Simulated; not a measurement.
Relaxing scandium (beta-Sn type)

All numbers below come from DFT, BLYP, plane waves (420 eV) with PAW, scalar-relativistic. The PAW files were generated under PBE, with cores re-solved for the functional.

k-point mesh 11×11×8, Fermi-Dirac smearing 0.1 eV, no spin polarisation. Cell and atoms relax.

Starting structure:

```yaml
crystal:
  lattice:
    - [-2.8861208363, 2.8861208363, 1.5758219766]
    - [2.8861208363, -2.8861208363, 1.5758219766]
    - [2.8861208363, 2.8861208363, -1.5758219766]
  atoms:
    - { symbol: Sc, position: [0.0, 0.0, 0.0] }
    - { symbol: Sc, position: [0.75, 0.25, 0.5] }
hamiltonian:
  xc: blyp
  pseudopotentials:
    kind: paw
    paw:
      Sc: "pseudopotentials/Sc.paw"
basis:
  ecutwfc: 420
  fft_grid_basis: typed
kpoints:
  mp_grid: { grid: [11, 11, 8], shift: [0, 0, 0] }
magnetization:
  spin_polarized: false
scf:
  occupations: { method: fermi_dirac, width: 0.1 }
relax:
  max_steps: 60
  f_tol: 0.01
  cell: {}
output:
  write_density: true
  write_potential: true
  elf: true
  volumetric_format: npy
```

Problem. What cell does the relaxation end in?

Solution. I4_1/amd with a = 5.695 Å, c = 3.119 Å (c/a = 0.548); 25.29 Å³ per atom against 26.25 at the start (-3.7 %).

Problem. How much energy does the relaxation gain?

Solution. 4.4 meV per atom.

The k-point mesh keeps fewer symmetry operations than the starting structure has, so the cell can leave it.

Timing: the BLYP relaxation behind this (2 atoms in its input) took 25 s (wall time) on 2 threads of Arm Neoverse V2. The host was shared with other jobs. The program was a development build.
